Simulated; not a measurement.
Crystal: TiAs.

```
Ti As
1.0
     3.58633    0.00000    0.00000
     0.00000    3.58633    0.00000
     0.00000    0.00000    2.80932
Ti As
1 1
Cartesian
  0.0000 0.0000 0.0000
  1.7932 1.7932 0.0000
```

The cell was built by a generator and needn't be a form met in nature.

A run of the program on this cell left the log below. Logs are shortened: lines on timing, memory, paths and dates and some standing lists are left out, and cuts for length are marked.

```text
Warning: output.stress: scf.convergence.dr2_threshold = 1e-7 eV (the SCF's general default) is looser than the 2e-10 eV advised for a printed stress (1e-10 eV for each atom of the cell: 2). What an SCF threshold leaves in a stress goes as its square root, and in the free energy as the threshold itself, and one threshold admits the most on a small cell: of the crystals measured, under no hybrid functional and no lock of the moments, on runs that ended without the residual-converged pass, on stresses that held no estimate of that error, the worst erred by over 100 MPa in a component at 1e-7 eV an atom and by under 5 at 1e-10. Set scf.convergence.dr2_threshold to 2e-10 eV or tighter. The threshold is an SCF's pass mark: one that does not reach it within its budget of iterations ends unconverged, or closes short of it on a stop that the run arms, and scf.convergence.dr2_threshold's page says what that costs each kind of run
Warning: output.stress: scf.exx.energy_threshold = 1e-6 eV is looser than the 2e-8 eV advised for a stress under a hybrid functional (1e-8 eV for each atom of the cell: 2). Every SCF of the exchange loop can meet its threshold on dr2 while the loop round them stops early: no threshold on dr2 bounds what that leaves in the stress. Set scf.exx.energy_threshold to 2e-8 eV or tighter. The threshold is the loop's pass mark: a loop that does not reach it within its budget of cycles ends unconverged, and scf.exx.energy_threshold's page has the law
Warning: RAYON_NUM_THREADS=2 ignored (pool sized by the plan → 2); use --threads N
Engine: dft, x86_64-unknown-linux-gnu
Pseudopotentials: kind: paw
Pseudopotential: Ti, paw, valence charge 12, recommended cutoff 500 eV (meta_gga), Ti.paw
Pseudopotential: As, paw, valence charge 15, recommended cutoff 500 eV (meta_gga), As.paw
Functional definition: unnamed
  parameter a_1 = 0.25
  exchange = (1 - a_1)*r2scan_x + a_1*exact_x
  correlation = r2scan_c
Crystal: 2 atoms, lattice volume = 36.133 Å³
Basis set: ecut = 500 eV, 931 PW (Γ), exchange–correlation on 108×108×96 points (64 copies of the dense FFT grid, shifted against one another)
Bands: 18, of which v1, the nominal top of the filled ones, is band 14 counted from 1 (13 counted from 0)
Symmetry: 16 space group operations
Space group: P4/mmm (ITA 123), of the structure as read, at distance tolerance 3.3e-5 Å
k-points: 18 of 80
Non-local potential: Ti, projectors of the file, l = 0: 3, l = 1: 2, l = 2: 3, l = 3: 1
Non-local potential: As, projectors of the file, l = 0: 2, l = 1: 2, l = 2: 3, l = 3: 1
PAW form: soft (Blöchl's): semilocal exchange-correlation on the pseudo side does not see the compensation charge
PAW frozen core: Ti, regenerated for the run's functional, and the local potential with it (the file was generated under x = pbe(κ = 0.804, μ = 0.2195149727645171), c = pbe(β = 0.06672455060314922))
PAW frozen core: As, regenerated for the run's functional, and the local potential with it (the file was generated under x = pbe(κ = 0.804, μ = 0.2195149727645171), c = pbe(β = 0.06672455060314922))
PAW one-centre angular grid: Ti, 590 points (default); XC on 160 Gauss nodes
PAW one-centre angular grid: As, 590 points (default); XC on 160 Gauss nodes
[... 63 lines left out ...]
Free energy (F): -7367.009424 eV
Frozen-core exchange: fock
Harris-Foulkes:  -7367.009424 eV  (|F-HF|=4.46e-11)
Internal energy: -7367.002794 eV  (E = F + TS)
E sigma→0 (E₀):  -7367.006109 eV
Entropy (-TS):   -0.006629 eV (-3.315 meV/atom)
Fermi energy:    13.420514 eV
--- Per-component energies (eV) ---
  E_band       = -457.570704
  E_kinetic    = 377.584381
  E_local      = -2389.455472  (includes V_loc(G=0)·N_el)
  E_nonlocal   = -664.433391
  E_hartree    = 1227.805125
  E_xc         = -131.144700
  E_vxc        = -167.307504  (∫ρ·V_xc dr)
  E_exx        = -111.860792  (= α·E_x^exact, valence–valence)
  E_paw        = -2826.306354  (= ΣΔE_a)
  E_vpaw       = 145.224377  (= ΣTr[D̂ρ^β])
  E_aug_tail   = 0.000089  (compensation charges beyond the density's cutoff)
  E_vtau       = 8.928313  (kinetic-family band-sum trace: ∫τ·v_τ [+ j·A + Jᵃ·Aᵃ] dr)
  E_ewald      = -2847.106926
  E_core_change = -2.084754  (= ΣΔE_core)
  E_smearing   = -0.006629  (= −TS)
  E_closure    = 0.000000  (closes the sum)
  Σ components = -7367.009424   (vs F -7367.009424, Δ=-9.09e-13)
--- Forces (eV/Å), atoms counted from 1 ---
  atom   1  Ti     0.00000000     0.00000000     0.00000000
  atom   2  As    -0.00000000     0.00000000     0.00000000
  max |Σ_I F_I| component: 3.63e-29 eV/Å
--- Stress (GPa, compression-positive) ---
       -2.103720       0.000000       0.000000
        0.000000      -2.103720       0.000000
        0.000000       0.000000      12.632325
  P = ⅓ Tr σ = 2.8083 GPa (28.083 kbar)
--- Band table (eV; the first three rows and the last of 18) ---
  k-point 0: bands = ["-50.9881", "-27.3139", "-27.2044", "-27.2044", "-27.0985", "-27.0824", "-25.0006", "-25.0006", "-24.4544", "-2.6409", "10.2273", "10.9232", "10.9232", "11.3044", "13.9441", "16.7788", "16.7788", "17.8180"]
  k-point 1: bands = ["-50.9650", "-27.2901", "-27.2122", "-27.2122", "-27.0977", "-27.0815", "-24.9816", "-24.9816", "-24.6560", "-1.8835", "10.3050", "11.4589", "11.4589", "11.6906", "14.0749", "15.2459", "16.0042", "16.0042"]
  k-point 2: bands = ["-50.9275", "-27.2514", "-27.2249", "-27.2249", "-27.0964", "-27.0801", "-24.9717", "-24.9500", "-24.9500", "-0.0034", "6.8045", "12.4218", "12.7847", "12.7847", "14.2919", "14.6526", "14.6526", "16.6727"]
  k-point 17: bands = ["-50.9196", "-27.2493", "-27.2266", "-27.2266", "-27.0951", "-27.0703", "-25.0120", "-25.0120", "-24.9565", "1.4610", "9.0146", "9.2521", "9.2521", "12.0297", "12.0297", "15.4899", "16.3800", "17.1420"]
```

Problem. What input gives this log?

Solution. Single point with r2SCAN0, no spin polarisation. The files as run (others can give the same):

input.yaml
```yaml
crystal:
  lattice:
    - [3.58633, 0.0, 0.0]
    - [0.0, 3.58633, 0.0]
    - [0.0, 0.0, 2.80932]
  atoms:
    - { symbol: Ti, position: [0.0, 0.0, 0.0] }
    - { symbol: As, position: [0.5, 0.5, 0.0] }
hamiltonian:
  xc: { exchange: r2scan, correlation: r2scan, exx: { coeff: 0.25 } }
  pseudopotentials: { kind: paw }
kpoints:
  mp_grid: { grid: [4, 4, 5] }
scf:
  occupations: { method: fermi_dirac, width: 0.05 }
output:
  forces: true
  stress: true
  eigenvalues: true
  write_density: true
  write_potential: true
  elf: true
  volumetric_format: npy
```

Potentials or basis: built-in PAW.
The run is started by
```sh
$ dft run input.yaml --threads 2 --pin off --max-ram 5632MiB --backend cpu --events-out ev --progress --plain --runs-dir out
```

Caveat: the k mesh is coarse (spacing up to 0.45 Å⁻¹), so the values aren't converged, least of all with exact exchange; the PAW data sets come from PBE, with cores solved anew for the run's functional, which leaves a small shift of forces and pressure; the thresholds are loose for stress.

The r2SCAN0 single point behind this (2 atoms in its input) took 13 s of wall time on 2 threads of Intel Xeon 6975P-C (Granite Rapids), with a peak memory of 0.99 GiB. The host was shared, and the program was a development build.
